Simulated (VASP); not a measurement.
# N on the Si site in a supercell of TiSi2, part 3 of 6

Wanted: what N on the Si site costs in TiSi2 and how the lattice relaxes round it. The start is a computed cell from the Materials Project.

VASP 6.6.1, plane waves and PAW; the level of theory is named at each step.

So far. Step 2 (The host at zero pressure): The run ended after 6 ionic steps, 0.008 eV below its first step, once forces and stress met EDIFFG = -0.02. Step 3 (The perfect supercell): The host is treated as a metal, as its relaxation found a gap under 0.3 eV or none, and only the neutral defect is run.

**4. Relaxing the atoms**

This step: PBE; plane waves and PAW (N) (VASP 6.6.1).

System of this step: N2. The cell holds 2 atoms: 2 N. Its edges and angles: a = 11.000 Å, b = 11.500 Å, c = 14.000 Å, α = 90.0°, β = 90.0°, γ = 90.0°. Vacuum lies along a, b and c.

The reference for N is the N2 molecule, relaxed in a box at the cutoff of the large cell.

Contents of INCAR:

```
SYSTEM = N
PREC = Normal
ENCUT = 400
EDIFF = 1E-05
NELM = 120
ISMEAR = 0
SIGMA = 0.01
LREAL = Auto
ALGO = Fast
GGA = PE
NBANDS = 11
LORBIT = 11
LWAVE = .FALSE.
LCHARG = .FALSE.
NCORE = 4
LASPH = .TRUE.
IBRION = 2
NSW = 20
ISIF = 2
EDIFFG = -0.03
POTIM = 0.4
MAXMIX = 40
ISYM = 0
```

Contents of POSCAR:

```
N
1.0
   11.0000000000      0.0000000000      0.0000000000
    0.0000000000     11.5000000000      0.0000000000
    0.0000000000      0.0000000000     14.0000000000
N
2
Direct
    0.5000000000      0.5000000000      0.4607142900
    0.5000000000      0.5000000000      0.5392857100
```

Contents of KPOINTS:

```
Automatic mesh
0
Gamma
1 1 1
0 0 0
```

PAW data sets: N (PBE family, release 64).

Launch:

```sh
> mpirun -np 4 vasp_gam
```

Output:

```text
[banner, memory and clock lines left out]
running    4 mpi-ranks, on    1 nodes
 distrk:  each k-point on    4 cores,    1 groups
 distr:  one band on    4 cores,    1 groups

 POSCAR found type information on POSCAR N
 POSCAR found :  1 types and       2 ions
|                                                                             |
|               ----> ADVICE to this user running VASP <----                  |
|                                                                             |
|     You have a (more or less) 'small supercell' and for smaller cells       |
|     it is recommended to use the reciprocal-space projection scheme!        |
|     The real-space optimization is not efficient for small cells and it     |
|     is also less accurate ...                                               |
|     Therefore, set LREAL=.FALSE. in the INCAR file.                         |
|                                                                             |

 LDA part: xc-table for (Slater+PW92), standard interpolation
 POSCAR, INCAR and KPOINTS ok, starting setup
 FFT: planning ... GRIDC
 FFT: planning ... GRID_SOFT
 FFT: planning ... GRID
 WAVECAR not read
 entering main loop
       N       E                     dE             d eps       ncg     rms          rms(c)
DAV:   1     0.100293102765E+03    0.10029E+03   -0.21288E+03    30   0.391E+02
DAV:   2     0.123954945239E+02   -0.87898E+02   -0.87653E+02    44   0.740E+01
DAV:   3    -0.154169259291E+02   -0.27812E+02   -0.27793E+02    28   0.765E+01
DAV:   4    -0.174750083209E+02   -0.20581E+01   -0.20563E+01    41   0.263E+01
DAV:   5    -0.174769649845E+02   -0.19567E-02   -0.19566E-02    28   0.782E-01    0.804E+00
RMM:   6    -0.167618674970E+02    0.71510E+00   -0.88830E-01    22   0.603E+00    0.457E+00
RMM:   7    -0.166079103270E+02    0.15396E+00   -0.11979E+00    22   0.673E+00    0.118E+00
RMM:   8    -0.166042260832E+02    0.36842E-02   -0.21533E-01    22   0.327E+00    0.505E-01
RMM:   9    -0.165963736871E+02    0.78524E-02   -0.25764E-02    22   0.120E+00    0.638E-02
RMM:  10    -0.165983668063E+02   -0.19931E-02   -0.92650E-03    22   0.581E-01    0.121E-01
RMM:  11    -0.165992294976E+02   -0.86269E-03   -0.15995E-03    22   0.295E-01    0.198E-02
RMM:  12    -0.165995140366E+02   -0.28454E-03   -0.16074E-04    22   0.850E-02    0.147E-02
RMM:  13    -0.166005020135E+02   -0.98798E-03   -0.15860E-04    21   0.622E-02    0.689E-03
RMM:  14    -0.166007729497E+02   -0.27094E-03   -0.11607E-04    21   0.386E-02    0.513E-03
RMM:  15    -0.166010904238E+02   -0.31747E-03   -0.81501E-05    21   0.452E-02    0.155E-02
RMM:  16    -0.166011193106E+02   -0.28887E-04   -0.25112E-05    18   0.285E-02    0.511E-03
RMM:  17    -0.166011675604E+02   -0.48250E-04   -0.17423E-05    18   0.243E-02    0.449E-03
RMM:  18    -0.166011787030E+02   -0.11143E-04   -0.17026E-06    17   0.846E-03    0.480E-03
RMM:  19    -0.166011845952E+02   -0.58923E-05   -0.14710E-06    17   0.765E-03
   1 F= -.16601185E+02 E0= -.16601185E+02  d E =-.166012E+02
 curvature:   0.00 expect dE= 0.000E+00 dE for cont linesearch  0.000E+00
 trial: gam= 0.00000 g(F)=  0.599E+00 g(S)=  0.000E+00 ort = 0.000E+00 (trialstep = 0.100E+01)
 search vector abs. value=  0.599E+00
 bond charge predicted
       N       E                     dE             d eps       ncg     rms          rms(c)
DAV:   1    -0.150272867521E+02    0.15739E+01   -0.11817E+02    22   0.868E+01    0.428E+00
RMM:   2    -0.148286432152E+02    0.19864E+00   -0.10768E+00    22   0.825E+00    0.198E+00
RMM:   3    -0.148550985479E+02   -0.26455E-01   -0.17949E-01    22   0.336E+00    0.237E+00
RMM:   4    -0.147821416622E+02    0.72957E-01   -0.47726E-01    22   0.438E+00    0.421E-01
RMM:   5    -0.147928880403E+02   -0.10746E-01   -0.80521E-02    22   0.194E+00    0.172E-01
RMM:   6    -0.147974206105E+02   -0.45326E-02   -0.36959E-02    22   0.112E+00    0.124E-01
RMM:   7    -0.147981240261E+02   -0.70342E-03   -0.38726E-03    22   0.435E-01    0.513E-02
RMM:   8    -0.147985441071E+02   -0.42008E-03   -0.13881E-03    23   0.172E-01    0.639E-02
RMM:   9    -0.147985815620E+02   -0.37455E-04   -0.10226E-04    22   0.678E-02    0.441E-02
RMM:  10    -0.147986561258E+02   -0.74564E-04   -0.20225E-04    22   0.828E-02    0.106E-02
RMM:  11    -0.147987433455E+02   -0.87220E-04   -0.31824E-05    20   0.339E-02    0.243E-03
RMM:  12    -0.147987580810E+02   -0.14736E-04   -0.87496E-06    17   0.164E-02    0.460E-03
RMM:  13    -0.147987745012E+02   -0.16420E-04   -0.11215E-05    17   0.207E-02    0.444E-03
RMM:  14    -0.147987780011E+02   -0.34999E-05   -0.48949E-06    17   0.136E-02
   2 F= -.14798778E+02 E0= -.14798778E+02  d E =0.180241E+01
[...]
3 F= -.16624447E+02 E0= -.16624447E+02  d E =-.232629E-01
[...]
4 F= -.16624699E+02 E0= -.16624699E+02  d E =-.235148E-01
 curvature:  -0.04 expect dE=-0.410E-05 dE for cont linesearch -0.410E-05
 ZBRENT: interpolating
 opt :   0.0793  next Energy=   -16.624704 (dE=-0.235E-01)
 bond charge predicted
       N       E                     dE             d eps       ncg     rms          rms(c)
DAV:   1    -0.166246994194E+02   -0.38800E-05   -0.30681E-04    22   0.145E-01    0.101E-02
RMM:   2    -0.166246965863E+02    0.28332E-05   -0.14895E-05    17   0.251E-02
   5 F= -.16624697E+02 E0= -.16624697E+02  d E =-.235120E-01
 curvature:  -0.05 expect dE=-0.260E-05 dE for cont linesearch -0.260E-05
 trial: gam=-0.00953 g(F)=  0.555E-04 g(S)=  0.000E+00 ort = 0.577E-02 (trialstep = 0.816E+00)
 search vector abs. value=  0.524E-08
 reached required accuracy - stopping structural energy minimisation
```

Wall time 10 s (4 MPI ranks of Intel Xeon 6975P-C (Granite Rapids), shared host); peak memory 0.87 GiB.

From OUTCAR (step 4):

```text
 Found      1 irreducible k-points:

   k-points           NKPTS =      1   k-points in BZ     NKDIM =      1   number of bands    NBANDS=     11

   dimension x,y,z NGX =    54 NGY =   56 NGZ =   70
   dimension x,y,z NGXF=   108 NGYF=  112 NGZF=  140

   ENCUT  =  400.0 eV  29.40 Ry    5.42 a.u.  17.94 18.75 22.83*2*pi/ulx,y,z

   NELECT =      10.0000    total number of electrons

 E-fermi : -10.0575

 k-point     1 :       0.0000    0.0000    0.0000
  band No.  band energies     occupation
      1     -28.0856      2.00000
      2     -13.5228      2.00000
      3     -11.4466      2.00000
      4     -11.4456      2.00000
      5     -10.1176      2.00000
      6      -2.1005      0.00000
      7      -2.0995      0.00000
      8      -0.1861      0.00000
      9       0.5838      0.00000
     10       0.6215      0.00000
    ...

  Total       -1.0435699     -1.0054026     -1.1981599      0.0000055     -0.0000001      0.0000095
  in kB       -0.9440904     -0.9095615     -1.0839439      0.0000050     -0.0000001      0.0000086
  external PRESSURE =      -0.9791986 kB  Pullay stress =       0.0000000 kB

  energy-cutoff  :      400.00
  volume of cell :     1771.00
      direct lattice vectors                 reciprocal lattice vectors
    11.000000000  0.000000000  0.000000000     0.090909091  0.000000000  0.000000000
     0.000000000 11.500000000  0.000000000     0.000000000  0.086956522  0.000000000
     0.000000000  0.000000000 14.000000000     0.000000000  0.000000000  0.071428571

 POSITION                                       TOTAL-FORCE (eV/Angst)
 -----------------------------------------------------------------------------------
      5.50000      5.75000      6.44147         0.000003      0.000001     -0.026811
      5.50000      5.75000      7.55853        -0.000003     -0.000001      0.026811
 -----------------------------------------------------------------------------------
    total drift:                               -0.000001     -0.000002      0.000014

  FREE ENERGIE OF THE ION-ELECTRON SYSTEM (eV)
  ---------------------------------------------------
  free  energy   TOTEN  =       -16.6246965863 eV

  energy  without entropy=      -16.6246965863  energy(sigma->0) =      -16.62469659

 total charge
# of ion       s       p       d       tot
------------------------------------------
    1        1.385   2.412   0.000   3.797
    2        1.385   2.412   0.000   3.797
--------------------------------------------------
tot          2.770   4.823   0.000   7.594

[... 1 part as in an earlier step ...]

[... 3 further parts left out ...]
```

CONTCAR:

```
N
   1.00000000000000
    11.0000000000000000    0.0000000000000000    0.0000000000000000
     0.0000000000000000   11.5000000000000000    0.0000000000000000
     0.0000000000000000    0.0000000000000000   14.0000000000000000
  N
     2
Direct
     0.4999999990536986    0.5000000010478626    0.4601051404317317
     0.5000000009463014    0.4999999989521375    0.5398948595682682
```

The steps of the relaxation:

| step | energy less that of the first step (eV) | largest force (eV/Å) |
| --- | --- | --- |
| 1 | 0.0000 | 2.7863 |
| 2 | 1.8024 | 14.2906 |
| 3 | -0.0233 | 0.2640 |
| 4 | -0.0235 | 0.0362 |
| 5 | -0.0235 | 0.0268 |

The relaxed structure:

```
N
1.0
    11.00000    0.00000    0.00000
     0.00000   11.50000    0.00000
     0.00000    0.00000   14.00000
N
2
Cartesian
  5.5000 5.7500 6.4415
  5.5000 5.7500 7.5585
```

Numbers from this step:

- electronic cycles: 48
- electrons: 10
- free energy (TOTEN): -16.62 eV
- gap between the highest filled and lowest empty level: 8.017 eV

The run ended after 5 ionic steps, 0.024 eV below its first step, once the forces on the free atoms met EDIFFG = -0.03.

Energy at zero smearing: -16.62470 eV.

**5. Reference Si**

This step: PBE; plane waves and PAW (Si) (VASP 6.6.1).

System of this step: Si. The structure is cubic, space group Fd-3m (No. 227). Conventional cell: a = 5.430 Å, b = 5.430 Å, c = 5.430 Å, α = 90.00°, β = 90.00°, γ = 90.00°. Si has 4 Si at 2.35 Å nearest.

The reference for Si is its crystal, relaxed at the cutoff of the large cell.

Contents of INCAR:

```
SYSTEM = Si
PREC = Normal
ENCUT = 400
EDIFF = 1E-05
NELM = 120
ISMEAR = 0
SIGMA = 0.1
LREAL = Auto
ALGO = Fast
GGA = PE
NBANDS = 10
LORBIT = 11
LWAVE = .FALSE.
LCHARG = .FALSE.
KPAR = 4
LASPH = .TRUE.
IBRION = 2
NSW = 25
ISIF = 3
EDIFFG = -0.02
POTIM = 0.4
```

Contents of POSCAR:

```
Si
1.0
    0.0000000000      2.7150000000      2.7150000000
    2.7150000000      0.0000000000      2.7150000000
    2.7150000000      2.7150000000      0.0000000000
Si
2
Direct
    0.0000000000      0.0000000000      0.0000000000
    0.2500000000      0.2500000000      0.2500000000
```

Contents of KPOINTS:

```
Automatic mesh
0
Gamma
9 9 9
0 0 0
```

The projector-augmented-wave data sets are Si (PBE family, release 64).

Launch:

```sh
> mpirun -np 4 vasp_std
```

Output:

```text
[banner, memory and clock lines left out]
running    4 mpi-ranks, on    1 nodes
 distrk:  each k-point on    1 cores,    4 groups
 distr:  one band on    1 cores,    1 groups

 POSCAR found type information on POSCAR Si
 POSCAR found :  1 types and       2 ions
 [... a notice as in an earlier step ...]

 LDA part: xc-table for (Slater+PW92), standard interpolation
 POSCAR, INCAR and KPOINTS ok, starting setup
 FFT: planning ... GRIDC
 FFT: planning ... GRID_SOFT
 FFT: planning ... GRID
 WAVECAR not read
 entering main loop
       N       E                     dE             d eps       ncg     rms          rms(c)
DAV:   1     0.373701311599E+01    0.37370E+01   -0.27905E+03   700   0.493E+02
DAV:   2    -0.106336144257E+02   -0.14371E+02   -0.13963E+02  1002   0.767E+01
DAV:   3    -0.110219546671E+02   -0.38834E+00   -0.38732E+00   858   0.112E+01
DAV:   4    -0.110249720384E+02   -0.30174E-02   -0.30171E-02   888   0.129E+00
DAV:   5    -0.110249972176E+02   -0.25179E-04   -0.25177E-04   876   0.961E-02    0.487E+00
RMM:   6    -0.108998400283E+02    0.12516E+00   -0.43851E-02   700   0.107E+00    0.296E+00
RMM:   7    -0.108426267523E+02    0.57213E-01   -0.97387E-02   700   0.173E+00    0.200E-01
RMM:   8    -0.108441678441E+02   -0.15411E-02   -0.59621E-03   700   0.538E-01    0.720E-02
RMM:   9    -0.108443422730E+02   -0.17443E-03   -0.84270E-04   700   0.199E-01    0.760E-02
RMM:  10    -0.108443966974E+02   -0.54424E-04   -0.17277E-04   700   0.944E-02    0.163E-02
RMM:  11    -0.108444014784E+02   -0.47809E-05   -0.39575E-05   625   0.472E-02
   1 F= -.10844401E+02 E0= -.10844401E+02  d E =-.108444E+02
 curvature:   0.00 expect dE= 0.000E+00 dE for cont linesearch  0.000E+00
 trial: gam= 0.00000 g(F)=  0.247E-45 g(S)=  0.134E-01 ort = 0.000E+00 (trialstep = 0.100E+01)
 search vector abs. value=  0.134E-01
 bond charge predicted
       N       E                     dE             d eps       ncg     rms          rms(c)
DAV:   1    -0.108531205684E+02   -0.87239E-02   -0.15716E-01   754   0.184E+00    0.386E-01
RMM:   2    -0.108503840590E+02    0.27365E-02   -0.19216E-03   700   0.289E-01    0.235E-01
RMM:   3    -0.108489345873E+02    0.14495E-02   -0.17706E-03   700   0.229E-01    0.332E-02
RMM:   4    -0.108489464333E+02   -0.11846E-04   -0.16476E-04   700   0.970E-02    0.401E-02
RMM:   5    -0.108489445240E+02    0.19093E-05   -0.23271E-05   631   0.393E-02
   2 F= -.10848945E+02 E0= -.10848945E+02  d E =-.454305E-02
 trial-energy change:   -0.004543  1 .order   -0.004387   -0.013381    0.004608
 step:   0.7535(harm=  0.7439)  dis= 0.00000  next Energy=   -10.849510 (dE=-0.511E-02)
 bond charge predicted
       N       E                     dE             d eps       ncg     rms          rms(c)
DAV:   1    -0.108498007900E+02   -0.85436E-03   -0.97761E-03   764   0.461E-01    0.922E-02
RMM:   2    -0.108496336235E+02    0.16717E-03   -0.11488E-04   700   0.704E-02    0.562E-02
RMM:   3    -0.108495490978E+02    0.84526E-04   -0.10870E-04   700   0.563E-02    0.862E-03
RMM:   4    -0.108495507078E+02   -0.16100E-05   -0.97148E-06   508   0.232E-02
   3 F= -.10849551E+02 E0= -.10849551E+02  d E =-.514923E-02
 curvature:  -0.37 expect dE=-0.132E-05 dE for cont linesearch -0.132E-05
 trial: gam= 0.00000 g(F)=  0.751E-46 g(S)=  0.355E-05 ort =-0.218E-03 (trialstep = 0.951E+00)
 search vector abs. value=  0.355E-05
 reached required accuracy - stopping structural energy minimisation
```

Elapsed: 2.4 s, on 4 MPI ranks; peak memory 0.47 GiB; 7.5 s of CPU time.

Parts of OUTCAR (step 5):

```text
   k-points           NKPTS =     35   k-points in BZ     NKDIM =     35   number of bands    NBANDS=     10

   ENCUT  =  400.0 eV  29.40 Ry    5.42 a.u.   6.26  6.26  6.26*2*pi/ulx,y,z

   NELECT =       8.0000    total number of electrons

 E-fermi :   5.9271

 k-point     1 :       0.0000    0.0000    0.0000
  band No.  band energies     occupation
      1      -6.1972      2.00000
      2       5.6209      1.99999
      3       5.6209      1.99999
      4       5.6209      1.99999
      5       8.1779      0.00000
      6       8.1779      0.00000
      7       8.1779      0.00000
      8       8.7600      0.00000
      9      13.3325      0.00000
    ...

  Total       -0.0078361     -0.0078361     -0.0078361      0.0000000      0.0000000      0.0000000
  in kB       -0.3071800     -0.3071800     -0.3071800      0.0000000      0.0000000      0.0000000
  external PRESSURE =      -0.3071800 kB  Pullay stress =       0.0000000 kB

 POSITION                                       TOTAL-FORCE (eV/Angst)
 -----------------------------------------------------------------------------------
      0.00000      0.00000      0.00000        -0.000000     -0.000000     -0.000000
      1.36699      1.36699      1.36699         0.000000      0.000000      0.000000
 -----------------------------------------------------------------------------------
    total drift:                                0.000000      0.000000      0.000000

  FREE ENERGIE OF THE ION-ELECTRON SYSTEM (eV)
  ---------------------------------------------------
  free  energy   TOTEN  =       -10.8495507078 eV

  energy  without entropy=      -10.8495506680  energy(sigma->0) =      -10.84955069

[... 1 part as in an earlier step ...]

[... 15 further parts left out ...]
```

CONTCAR:

```
Si
   1.00000000000000
    -0.0000000000000000    2.7339806275795748    2.7339806275795748
     2.7339806275795748    0.0000000000000000    2.7339806275795748
     2.7339806275795748    2.7339806275795748   -0.0000000000000000
  Si
     2
Direct
     0.0000000000000000    0.0000000000000000    0.0000000000000000
     0.2500000000000000    0.2500000000000000    0.2500000000000000
```

The gap is read on the k-mesh alone, so it is an upper bound where the band edges lie off the mesh. The run keeps the 48 symmetry operations of its start, so it cannot find a distortion of lower symmetry.

Step by step:

| step | energy less that of the first step (eV) | largest force (eV/Å) | pressure (GPa) | volume (Å³) |
| --- | --- | --- | --- | --- |
| 1 | 0.0000 | 0.0000 | 1.92 | 40.03 |
| 2 | -0.0045 | 0.0000 | -0.64 | 41.15 |
| 3 | -0.0052 | 0.0000 | -0.03 | 40.87 |

| conventional cell, symmetrised | before | after | change |
| --- | --- | --- | --- |
| a (Å) | 5.430 | 5.468 | +0.7 % |
| b (Å) | 5.430 | 5.468 | +0.7 % |
| c (Å) | 5.430 | 5.468 | +0.7 % |
| volume (Å³/atom) | 20.01 | 20.44 | +2.1 % |

The relaxed structure:

```
Si
1.0
     0.00000    2.73398    2.73398
     2.73398    0.00000    2.73398
     2.73398    2.73398    0.00000
Si
2
Direct
  0.00000 0.00000 0.00000
  0.25000 0.25000 0.25000
```

This step gave:

```yaml
electronic_cycles: 20
electrons: 8
free_energy_toten: -10.85 eV
fermi_energy: 5.927 eV
labelled_metallic_from_the_levels_on_this_mesh: no
gap_on_the_k_mesh: 0.6231 eV
least_direct_gap_on_the_k_mesh: 2.557 eV
```

The run ended after 3 ionic steps, 0.005 eV below its first step, once forces and stress met EDIFFG = -0.02.

Energy at zero smearing: -10.84955 eV.

(Part 3 of 6 ends here.)

[Lines on the potential files, build, host, timing and source positions are cut from VASP's logs without a mark.]

[Logs are printed without paths, hosts, clocks, repeated set-up lines and the standing remarks that a program may print on its own settings, such as how far it seeks lower states.]

[Hosts, paths, dates, database ids (printed as entryN), source tags and the programs' standing remarks are cut or masked in the printed files.]

[In band tables of VASP the shares of atoms and orbitals are scaled to a sum of 1 inside the atoms' spheres.]

[Runs that stopped without an error message from VASP are left out.]
